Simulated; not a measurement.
# Formation energy of AlB2-type YSi₂

Method: PBE, scalar-relativistic; no spin polarisation; PAW, 420 eV, 10×10×8 k-mesh, Gaussian smearing of 0.05 eV; PAW files: the program's generated set soft_2.

The Crystallography Open Database holds a cell of this formula and space group, from which this one stands far in volume, proportions or bonds. The database's entry of this formula in the relaxed cell's space group, P6/mmm, has axes of 3.830 × 3.830 × 4.140 Å and 17.53 Å³/atom (1967), the relaxed one 4.106 × 4.106 × 3.955 Å and 19.25.

The structure is hexagonal, space group P6/mmm (No. 191). Conventional cell: a = 4.106 Å, b = 4.106 Å, c = 3.955 Å, α = 90.00°, β = 90.00°, γ = 120.00°. Y (site symmetry 6/mmm) has 12 Si at 3.09 Å as nearest neighbours. Si (site symmetry -6m2) is surrounded by 3 Si at 2.37 Å. (Shells end 15 % past the nearest neighbour.)

The elements were computed in their standard states with the same datasets, cutoff and functional. Absolute energies hang on the potentials; compare differences alone.

Energy of the relaxed cell (3 atoms, smearing extrapolated to zero): -5121.895 eV. Elements, in eV/atom: Y -3848.670, Si -635.810.

**Question.** What is the formation energy?

**Answer.** [-5121.895 − (1 × -3848.670 + 2 × -635.810)] / 3 = -0.53 eV/atom, or -52 kJ per mole of atoms.

The value is for 0 K, without zero-point energy. A negative value shows stability against the elements alone, not against other compounds or structures.

The calculation's cell holds 19 valence electrons, an odd number. Without magnetic order each band takes two, so one stays part-filled and the crystal must be a metal. (Only strong correlation, outside this picture, could make a Mott insulator of it.)

Spin polarisation wasn't tried.

Cost: the PBE single point behind this (3 atoms in its input) needed 14 s of wall time on 2 threads of Arm Neoverse V1, with a peak memory of 0.39 GiB. Command: `dft run input.yaml --threads 2 --pin off --max-ram 2662MiB --backend cpu --events-out ev --progress --plain --runs-dir out`. The host was shared with other jobs. The program was a development build.
